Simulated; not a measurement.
This guess for InFe2H3 is about to be relaxed.

```yaml
crystal:
  lattice:
    - [5.17693, 0.00000, 0.00000]
    - [-2.58846, 4.48335, 0.00000]
    - [0.00000, 0.00000, 3.03293]
  atoms:
    - { symbol: In, position: [0.00000, 0.00000, 0.50000] }
    - { symbol: Fe, position: [0.66667, 0.33333, 0.50000] }
    - { symbol: Fe, position: [0.33333, 0.66667, 0.50000] }
    - { symbol: H, position: [0.00000, 0.50000, 0.00000] }
    - { symbol: H, position: [0.50000, 0.50000, 0.00000] }
    - { symbol: H, position: [0.50000, 0.00000, 0.00000] }
```

Computed with DFT PBE, scalar-relativistic, plane waves, PAW. Cutoff 420 eV, Gaussian smearing, Γ-centred meshes. Cell and atoms relax first on a coarse mesh, the cell is then made exact in the group found at 0.06 to 0.08 Å, and last on a converged mesh; the steps can't lower the symmetry of their start. Collinear spin, starting moments Fe 4.0 (×2) μB.

A guess keeps its type if space group and coordination stay and the shape of the cell changes little (axis ratios within about 15 %, angles within 6°); the volume may change.

Q: Will the relaxed cell still be of the starting type?

A: It keeps its type. The symmetry stays P6/mmm (No. 191). The volume per atom shrinks by 24.8 %, from 11.7 to 8.8 Å³. The shortest distance goes from 2.13 Å (Fe–H) to 1.93 Å (Fe–H). The ratio c/a of the conventional cell changes by a factor of 0.98. Counting neighbours within 15 % of an atom's shortest distance, the start has Fe 6, H 4, In 20 and the end Fe 6, H 4, In 20.

The zero of energy is the elements' standard structures at the same level (H₂ as a molecule); no fitted shifts are applied.

Q: At what energy does it end?

A: +0.36 eV/atom. It can't be a ground state, since the elements alone are lower.

The last run used collinear spin, a 6×6×12 mesh (in the run's order of axes) for its 6-atom cell and Gaussian smearing of 0.10 eV. With hydrogen, zero-point motion can shift formation energies by some tens of meV/atom. The magnetic state reached may not be the lowest. Symmetry constrained the relaxation, so the result can be a saddle point. Another cell of the same search, in P-3m1, lies 150 meV/atom lower, so this cell isn't the stable form at this level.

Run times: 3 of the runs behind this (PBE cell relaxation; inputs of 6 atoms) took 28 s to 2.2 min of wall time each, on one thread of Arm Neoverse V1. Launch command: `dft run input.yaml --threads 1 --pin off --max-ram 2560MiB --backend cpu --events-out ev --progress --plain --runs-dir out`. The hosts were shared, and the program was a development build.
